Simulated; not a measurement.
An input:

```yaml
crystal:
  lattice:
    - [14.0, 0.0, 0.0]
    - [0.0, 14.4, 0.0]
    - [0.0, 0.0, 14.8]
  atoms:
    - { symbol: Pb, position: [0.5, 0.5, 0.5], spin: 4.0 }
  symmetry: { detect: false, time_reversal: true }
hamiltonian:
  xc: pbe
  pseudopotentials:
    kind: paw
    paw:
      Pb: "pseudopotentials/Pb.paw"
basis:
  ecutwfc: 420
  fft_grid_basis: typed
kpoints:
  mp_grid: { grid: [1, 1, 1], shift: [0, 0, 0] }
magnetization:
  spin_polarized: true
scf:
  occupations: { method: fermi_dirac, width: 0.01 }
```

Output

```
Engine: dft, aarch64-unknown-linux-gnu
Pseudopotentials: kind: paw
Pseudopotential: Pb, paw, valence charge 14, recommended cutoff 420 eV (normal) 
Functional definition: PBE
  parameter kappa = 0.804
  parameter beta = 0.06672455060314922
  exchange = pbe_x(kappa = kappa, mu = beta*pi^2/3)
  correlation = pbe_c(beta = beta)
Crystal: 1 atoms, lattice volume = 2983.680 Å³
Basis set: ecut = 420 eV, 58327 PW (Γ)
Bands: 13, of which v1, the nominal top of the filled ones, is band 7 counted from 1 (6 counted from 0)
Symmetry: 1 space group operations
k-points: 1
Non-local potential: Pb, projectors of the file, l = 0: 2, l = 1: 2, l = 2: 2, l = 3: 2
PAW form: soft (Blöchl's): semilocal exchange-correlation on the pseudo side does not see the compensation charge
PAW one-centre angular grid: Pb, 590 points (default); XC on 64 Gauss nodes
Initial density: superposition of atomic densities (neutral atoms: chi_scale 0, normalization atom)
Starting moments: Σ|m| = 4 μB on 1 of 1 site
Initial wavefunctions: pseudopotential atomic-orbital guess
Functional: x = pbe(κ = 0.804, μ = 0.2195149727645171), c = pbe(β = 0.06672455060314922)
iter 1 solved again at ethr=2.71e-5 eV; its pass at ethr=3.10e-3 eV (dr2=3.79e-3 eV) is discarded
SCF iter   1: F=—  HF=-11901.934656 eV  |F-HF|=—  |Δ(HF+E_count)|=         —  Δρ=1.48e-2 (↑1.47e-2 ↓1.48e-2)  dr2=5.59e-3  dr2_m=5.94e0  M=2.000 μB ∫|m|=2.000 μB  β_m=0.30  ethr=2.71e-5  ⟨swp⟩=4.5  Hψ=266  notcnv=0
eigensolver tolerance schedule calibrated: the retry pair's looser diagonalisation under-reported the residual by θ = 0.32 (0.16/decade); ethr = c·dr2/N_el runs at the constant in force after the calibration composes with the one it found (an armed cap, an earlier calibration), c = 4.1e-2
spin=Collinear: Resta preconditioning applied to the charge; magnetization (m = ρ↑ − ρ↓) channel mixes plain (no charge-response kernel on spin).
SCF iter   2: F=—  HF=-11902.698069 eV  |F-HF|=—  |Δ(HF+E_count)|=   7.63e-1  Δρ=1.05e-2 (↑1.05e-2 ↓1.05e-2)  dr2=1.09e-3  dr2_m=2.99e0  M=2.000 μB ∫|m|=2.000 μB  β_m=0.30  ethr=1.63e-5  ⟨swp⟩=7.0  Hψ=86  notcnv=0  defer=1
spin-set hold released at iteration 2 (site moments show no strong build): the magnetisation degrees of freedom join the quasi-Newton model from the next iteration; the mixer history was kept
SCF iter   3: F=—  HF=-11903.082002 eV  |F-HF|=—  |Δ(HF+E_count)|=   3.84e-1  Δρ=7.43e-3 (↑7.43e-3 ↓7.40e-3)  dr2=8.61e-5  dr2_m=1.51e0  M=2.000 μB ∫|m|=2.000 μB  β_m=0.06  ethr=3.20e-6  ⟨swp⟩=7.0  Hψ=84  notcnv=0  defer=1
SCF iter   4: F=—  HF=-11903.217192 eV  |F-HF|=—  |Δ(HF+E_count)|=   1.35e-1  Δρ=6.04e-3 (↑6.04e-3 ↓5.91e-3)  dr2=7.24e-4  dr2_m=9.75e-1  M=2.000 μB ∫|m|=2.000 μB  β_m=0.41  ethr=2.51e-7  ⟨swp⟩=7.0  Hψ=85  notcnv=0  defer=1
SCF iter   5: F=—  HF=-11903.464133 eV  |F-HF|=—  |Δ(HF+E_count)|=   2.47e-1  Δρ=1.32e-3 (↑1.32e-3 ↓1.20e-3)  dr2=3.12e-3  dr2_m=4.35e-2  M=2.000 μB ∫|m|=2.000 μB  β_m=0.76  ethr=2.51e-7  ⟨swp⟩=9.0  Hψ=126  notcnv=0
SCF iter   6: F=—  HF=-11903.475909 eV  |F-HF|=—  |Δ(HF+E_count)|=   1.18e-2  Δρ=6.92e-5 (↑6.92e-5 ↓6.71e-5)  dr2=4.75e-4  dr2_m=3.59e-5  M=2.000 μB ∫|m|=2.000 μB  β_m=0.72  ethr=2.51e-7  ⟨swp⟩=6.0  Hψ=91  notcnv=0  defer=4
SCF iter   7: F=-11903.475750 eV  HF=-11903.475844 eV  |F-HF|=9.40e-5  |Δ(HF+E_count)|=   6.56e-5  Δρ=4.70e-5 (↑2.40e-5 ↓4.70e-5)  dr2=1.33e-4  dr2_m=1.25e-5  M=2.000 μB ∫|m|=2.000 μB  β_m=0.82  ethr=2.51e-7  ⟨swp⟩=5.5  Hψ=66  notcnv=0  defer=4
SCF iter   8: F=-11903.475787 eV  HF=-11903.475819 eV  |F-HF|=3.14e-5  |Δ(HF+E_count)|=   2.50e-5  Δρ=4.78e-5 (↑4.78e-5 ↓1.43e-5)  dr2=1.56e-4  dr2_m=1.47e-5  M=2.000 μB ∫|m|=2.000 μB  β_m=0.65  ethr=2.51e-7  ⟨swp⟩=4.0  Hψ=61  notcnv=0  defer=4
SCF iter   9: F=-11903.475795 eV  HF=-11903.475815 eV  |F-HF|=2.00e-5  |Δ(HF+E_count)|=   4.01e-6  Δρ=1.97e-5 (↑1.96e-5 ↓1.97e-5)  dr2=3.58e-5  dr2_m=3.46e-6  M=2.000 μB ∫|m|=2.000 μB  β_m=0.55  ethr=2.51e-7  ⟨swp⟩=4.5  Hψ=47  notcnv=0  defer=4
SCF iter  10: F=-11903.475807 eV  HF=-11903.475806 eV  |F-HF|=8.98e-7  |Δ(HF+E_count)|=   8.20e-6  Δρ=1.03e-5 (↑9.97e-6 ↓1.03e-5)  dr2=6.26e-6  dr2_m=1.24e-6  M=2.000 μB ∫|m|=2.000 μB  β_m=0.61  ethr=1.05e-7  ⟨swp⟩=4.0  Hψ=57  notcnv=0  defer=4
SCF iter  11: F=-11903.475808 eV  HF=-11903.475808 eV  |F-HF|=8.66e-8  |Δ(HF+E_count)|=   1.31e-6  Δρ=2.19e-6 (↑2.19e-6 ↓6.27e-7)  dr2=3.08e-7  dr2_m=3.44e-8  M=2.000 μB ∫|m|=2.000 μB  β_m=0.49  ethr=1.83e-8  ⟨swp⟩=2.5  Hψ=37  notcnv=0  defer=3
SCF iter  12: F=-11903.475808 eV  HF=-11903.475808 eV  |F-HF|=7.59e-8  |Δ(HF+E_count)|=   6.72e-8  Δρ=8.48e-7 (↑8.48e-7 ↓1.96e-7)  dr2=4.07e-8  dr2_m=5.89e-9  M=2.000 μB ∫|m|=2.000 μB  ethr=2.92e-10  ⟨swp⟩=1.0  Hψ=59  notcnv=0
SCF 1 converged in 12 iterations: F = -11903.475808 eV  dr2 = 4.07e-8
iteration 12: the least curvature of the free energy that was read at this close is 0.381 (0.922 in the run's own bands): not negative
at 2 of the mixer's solves, the last at iteration 8, it left a direction of its history that read negative out of its fit and stepped the other way along it
smearing (spin ↑): bands 6 to 8 share 2.000 electrons (bands counted from 0; each is filled to between 0.6663 and 0.6670 of a full level; at each k-point the levels lie within 3.3e-5 eV, against a smearing width of 0.0100 eV). The entropy term TS of this state is 0.0191 eV
SCF converged after 12 iterations
Magnetization: 2.0000 μB (8.0000 up, 6.0000 down)
Absolute magnetization: 2.0218 μB (∫|ρ↑−ρ↓|, with the PAW one-centre terms)
Spin contamination: 0.0010 ħ² per cell (⟨S²⟩ above its minimum at these occupations)
Per-site moments (μB) at R_I (Å): [(1.9998045420507218, 5.775)]
Free energy (F): -11903.475808 eV
Harris-Foulkes:  -11903.475808 eV  (|F-HF|=7.59e-8)
Internal energy: -11903.456712 eV  (E = F + TS)
E sigma→0 (E₀):  -11903.466260 eV
Entropy (-TS):   -0.019095 eV (-19.095 meV/atom)
Fermi energy:    -3.769772 eV
--- Per-component energies (eV) ---
  E_band       = -239.618299
  E_kinetic    = 287.164463
  E_local      = -2864.548773  (includes V_loc(G=0)·N_el)
  E_nonlocal   = 349.632644
  E_hartree    = 1225.643102
  E_xc         = -218.081977
  E_vxc        = -128.735695  (∫ρ·V_xc dr)
  E_paw        = -10405.364524  (= ΣΔE_a)
  E_vpaw       = -334.417936  (= ΣTr[D̂ρ^β])
  E_aug_tail   = 0.000049  (compensation charges beyond the density's cutoff)
  E_ewald      = -277.901696
  E_smearing   = -0.019095  (= −TS)
  E_closure    = 0.000000  (closes the sum)
  Σ components = -11903.475808   (vs F -11903.475808, Δ=0.00e0)
--- Band table (eV) ---
  k-point 0 ↑: bands = ["-20.9646", "-20.9646", "-20.9645", "-20.9645", "-20.9645", "-12.2115", "-3.7767", "-3.7767", "-3.7767", "-0.6052", "0.3968", "0.4172", "0.4495"]
  k-point 0 ↓: bands = ["-20.7666", "-20.7666", "-20.7665", "-20.7665", "-20.7665", "-11.1981", "-2.5473", "-2.5472", "-2.5471", "0.0380", "0.7070", "0.7988", "0.8319"]
```

The run behind this took 62 s (wall time) on 2 threads (processor not recorded). The program was a development build.
